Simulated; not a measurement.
Formation energy of Ce2O2S-type Gd2SeO2

The computed numbers are results of PBE, scalar-relativistic (collinear spin) in a plane-wave PAW code at 420 eV, Γ-centred 8×4×4 mesh, 0.05 eV Gaussian smearing; PAW files: the program's generated set soft_2.

The start was a prototype's sites filled with these elements; the Crystallography Open Database holds the compound in this structure.

Symmetry: P-3m1, No. 164, trigonal system. Conventional cell: a = 3.903 Å, b = 3.903 Å, c = 6.911 Å, α = 90.00°, β = 90.00°, γ = 120.00°. Gd (site symmetry 3m) is surrounded by 4 O at 2.32 to 2.33 Å. Around O (site symmetry 3m) lie 4 Gd at 2.32 to 2.33 Å. Se (site symmetry -3m) is surrounded by 6 Gd at 3.02 Å and 6 O at 3.43 Å. (Neighbours are counted to 15 % beyond the shortest distance.)

The elements were computed in their standard states (gases as isolated molecules) with the same datasets, cutoff and functional. The compound's run is antiferromagnetic, with site spin moments Gd 6.79, -6.79 μB. Total energies depend on the potentials used, so only differences within one code and one set of settings carry meaning.

Energy of the relaxed cell (10 atoms, smearing extrapolated to zero): -50557.500 eV. Elements, in eV/atom: Gd -9332.227, O -564.968, Se -5469.079.

**Question.** What is the formation energy?

**Answer.** [-50557.500 − (4 × -9332.227 + 4 × -564.968 + 2 × -5469.079)] / 10 = -3.06 eV/atom, or -295 kJ per mole of atoms.

The value is for 0 K, without zero-point energy and without any correction for the binding of gas molecules. Uncorrected semilocal values for oxides, chalcogenides and halides often miss by tenths of an eV an atom. A negative value shows stability against the elements alone, not against other compounds or structures.

Formal charges Gd³⁺, O²⁻, Se²⁻ leave Gd³⁺ with an open 4f⁷ shell. A part-filled shell gives a gap only if something splits it: here on each such atom exchange fills one spin channel and leaves the other empty, so the half-filled shell acts almost as a closed one, and the gap is 1.68 eV.

Semilocal functionals without a U place occupied f levels too high and empty ones too low, so gaps that touch them come out too small. Spin–orbit coupling, which matters for such heavy elements, is left out. The run wasn't fully tested for a lower electronic state. Site moments are of spin, integrated over atomic spheres.

The run behind this (10 atoms in its input, 2 SCF iterations) took 3.2 min on 4 threads of Arm Neoverse V1, with a peak memory of 3.2 GiB. The command was `dft run input.yaml --threads 4 --pin off --max-ram 8192MiB --backend cpu --events-out ev --progress --plain --runs-dir out`. The host was shared, and the program was a development build.
